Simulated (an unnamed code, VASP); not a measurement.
**TeH in VASP and in the unnamed code**

File INCAR:

```
ALGO = Normal
EDIFF = 1E-6
EDIFFG = -0.01
ENCUT = 600
IBRION = 2
ISIF = 3
ISMEAR = -1
LASPH = T
LCHARG = F
LREAL = F
LWAVE = F
NELM = 80
NSW = 60
PREC = Accurate
SIGMA = 0.0551
```

File KPOINTS:

```
k-points
0
Gamma
  11 11 11
```

POSCAR

```
TeH
1.0
    0.0000000000      2.6816750000      2.6816750000
    2.6816750000      0.0000000000      2.6816750000
    2.6816750000      2.6816750000      0.0000000000
H Te
1 1
Direct
    0.0000000000      0.0000000000      0.0000000000
    0.5000000000      0.5000000000      0.5000000000
```

Input for the unnamed code:

```yaml
crystal:
  lattice:
    - [0.0, 2.681675, 2.681675]
    - [2.681675, 0.0, 2.681675]
    - [2.681675, 2.681675, 0.0]
  atoms:
    - { symbol: H, position: [0.0, 0.0, 0.0] }
    - { symbol: Te, position: [0.5, 0.5, 0.5] }
  symmetry: { tolerance: 0.0003 }
kpoints:
  mp_grid: { grid: [11, 11, 11], shift: [0, 0, 0] }
magnetization:
  spin_polarized: false
scf:
  occupations: { method: fermi_dirac, width: 0.0551 }
  lower_state_search: "off"
hamiltonian:
  pseudopotentials: { kind: paw }
  xc: lda
basis:
  ecutwfc: 420
  fft_grid_basis: typed
relax:
  max_steps: 40
  cell: { p_target: 0.0 }
output:
  forces: true
  stress: true
  eigenvalues: true
  bader: true
  populations: true
  elf: true
  write_potential: true
  volumetric_format: npy
  dos:
    e_range: [-12, 8]
    de: 0.05
    projected: { site_lists: { H: [H], Te: [Te] } }
checkpoint:
  read: saved_state
```

The cell was built by a generator and needn't be a form met in nature.

Alike in both runs: task relaxation of cell and atoms; functional LDA; k mesh 11 × 11 × 11; occupations fermi-dirac, width 0.0551 eV; no spin polarisation.

|  | VASP | unnamed code |
| --- | --- | --- |
| version | VASP 6.6.1 | unnamed code |
| potentials or method | VASP PAW LDA potentials, release 64 (H, Te) | PAW plane waves |
| plane-wave cutoff (eV) | 600 | 420 |
| valence electrons in the cell | 7 | 17 |

```csv
,VASP,unnamed code,unnamed code less VASP
relaxed volume (Å³/atom),14.44,14.46,+0.013
relaxed cell length with the largest relative difference (Å),3.444,3.445,+0.0010
energy change over the relaxation (meV/atom),-217,-216,+0.6
```

The two sets of potentials don't hold the same shells in valence.

Caveats: the volume moved by over 15 %. Spin-orbit coupling is left out, which matters for the levels of Te.

Time and hardware:

- unnamed code: 9.8 s of wall time on 2 threads of an Arm Neoverse V2, started by `dft run input.yaml --threads 2 --pin off --max-ram 3584MiB --backend cpu --events-out ev --progress --plain --runs-dir out`.

Each time is that of a single run on a shared host, so it is rough. The unnamed code's time covers its whole relaxation, of 8 steps. The unnamed code was a development build. These times show the scale of the cost.
